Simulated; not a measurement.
Theory: DFT PBE, scalar-relativistic, plane waves, PAW. Settings: cutoff 420 eV, Γ-centred meshes spaced at most about 0.3 Å⁻¹, and about 0.25 Å⁻¹ or finer for metals (2π included), Gaussian smearing. No spin polarisation.

Each guess is relaxed in cell and atoms at zero pressure, on a coarse mesh first where it starts far from rest and then on a converged one. The steps can't lower the symmetry of the start, but it can rise. Energies are static (0 K, no zero-point motion).

Two unrelaxed guesses for Mg₃CdS₂:

A.

Space group P6/mmm (No. 191). a = 5.818 Å, b = 5.818 Å, c = 4.477 Å, α = 90.00°, β = 90.00°, γ = 120.00°
```
atom  site  symmetry       x       y       z
  Mg    3g       mmm  0.0000  0.5000  0.5000
  Cd    1a     6/mmm  0.0000  0.0000  0.0000
   S    2c      -6m2  0.6667  0.3333  0.0000
```

B.

Space group P-6m2 (No. 187). a = 4.492 Å, b = 4.492 Å, c = 6.834 Å, α = 90.00°, β = 90.00°, γ = 120.00°
| atom | site | symmetry | x | y | z |
| --- | --- | --- | --- | --- | --- |
| Mg | 3k | mm2 | 0.8166 | 0.1834 | 0.5000 |
| Cd | 1a | -6m2 | 0.0000 | 0.0000 | 0.0000 |
| S | 2g | 3m. | 0.0000 | 0.0000 | 0.6743 |

Problem. Which guess leads to the lower structure, and by how much?

Solution. A ends lower, by 0.35 eV/atom. A: P6/mmm at 21.9 Å³/atom → P6/mmm at 22.3 Å³/atom; B: P-6m2 at 19.9 Å³/atom → P-6m2 at 61.6 Å³/atom. Counting S atoms around Cd and Mg (those within 1.25 times the shortest such distance or 1.15 times the sum of covalent radii, 1.27 where that leaves under three; the shortest distance is added where it exceeds 1.18 times the sum of covalent radii), the end of A has Mg 4, Cd 6 from 3.9 Å and the end of B has Mg 2, Cd 2 from 4.0 Å. End of A. Conventional cell: a = 6.676 Å, c = 3.464 Å. Mg is surrounded by 4 S at 2.59 Å, 6 Mg at 3.34–3.46 Å and 4 Cd at 3.76 Å; Cd has 2 Cd at 3.46 Å, 12 Mg at 3.76 Å and 6 S at 3.85 Å; S has 6 Mg at 2.59 Å, 2 S at 3.46 Å, 3 S at 3.85 Å and 3 Cd at 3.85 Å. End of B. Conventional cell: a = 6.076 Å, c = 11.570 Å. Mg has 2 S at 2.45 Å and 4 Mg at 2.97–3.11 Å; around Cd lie 2 S at 4.04 Å, 6 Mg at 6.03 Å and 6 Cd at 6.08 Å (long against the sum of covalent radii); S is surrounded by 3 Mg at 2.45 Å, 1 S at 3.49 Å and 1 Cd at 4.04 Å.

Ends held by symmetry can be saddle points. Neither end is the lowest form computed: that has space group P-3m1 (No. 164) and lies 296 meV/atom below the better end. Weakly bound directions are ill-defined at this level, which has no dispersion term (P-6m2), and this can change margins and order among such cells. Cd atoms have no neighbour within bonding distance in P-6m2, so such a cell has in effect fallen apart. Some structure types and database cells were kept out of the candidates from the start, so a known form may be missing.
